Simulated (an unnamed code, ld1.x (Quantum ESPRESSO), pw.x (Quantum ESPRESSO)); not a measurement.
# From atom to crystal: PAW potential for fluorine

- Element: F (Z = 9)
- Generator: ld1.x (Quantum ESPRESSO) 7.5
- Type: PAW
- Functional: LDA (PW92)
- Relativity: scalar-relativistic
- Frozen core: [He]
- Valence charge: 7
- Reference configuration: 2s2 2p5
- Partial waves: 2s (bound): rcut 0.50, rcutus 0.55 bohr; 2s channel at -1.6 Ry: rcut 0.50, rcutus 0.55 bohr; 2p (bound): rcut 0.90, rcutus 1.20 bohr; 2p channel at -0.45 Ry: rcut 0.90, rcutus 1.20 bohr; 3d channel at 0.05 Ry: rcut 0.70, rcutus 0.95 bohr
- Local potential: all-electron potential smoothed inside 1.10 bohr (lloc = -2)
- Core correction: none
- Augmentation charge: PSQ, radius 0.35 bohr

Crystal test: sc F in pw.x 7.5, no spin, 16³ k-points, Fermi–Dirac smearing 0.01 Ry, cutoffs 110/900 Ry. The lattice is a test structure that the element need not adopt, and mesh and smearing are coarse.

pw.x input:

```
&control
  calculation='scf', prefix='x', pseudo_dir='./', outdir='./tmp', tstress=.true., disk_io='none'
/
&system
  ibrav=0, nat=1, ntyp=1, ecutwfc=110, ecutrho=900, nbnd=11,
  occupations='smearing', smearing='fd', degauss=0.01
/
&electrons
  conv_thr=1e-09, mixing_beta=0.4, electron_maxstep=70
/
ATOMIC_SPECIES
F 1.0 F.UPF
CELL_PARAMETERS angstrom
  2.09157623 0.00000000 0.00000000
  0.00000000 2.09157623 0.00000000
  0.00000000 0.00000000 2.09157623
ATOMIC_POSITIONS crystal
F 0.0000 0.0000 0.0000
K_POINTS automatic
16 16 16 0 0 0
```

```bash
pw.x < F.scf.in > F.scf.out
```

Task: How does the run end?

Result: Failed (cdiaghg: S matrix not positive definite). The atomic test gives a lowest overlap eigenvalue of -0.58 in the s channel. The ghost test of this file was not conclusive. Its overlap operator is not positive definite. The log shows:

```
Message from routine setup:
     using ibrav=0 with symmetry is DISCOURAGED, use correct ibrav instead
     lattice parameter (alat)  =       3.9525  a.u.
     unit-cell volume          =      61.7473 (a.u.)^3
     number of electrons       =         7.00
     number of Kohn-Sham states=           11
     kinetic-energy cutoff     =     110.0000  Ry
     charge density cutoff     =     900.0000  Ry
     scf convergence threshold =      1.0E-09
     Exchange-correlation= SLA  PW   NOGX NOGC
     number of k points=   165  Fermi-Dirac smearing, width (Ry)=  0.0100
     iteration #  1     ecut=   110.00 Ry     beta= 0.40
     Error in routine cdiaghg (35):
     S matrix not positive definite
```
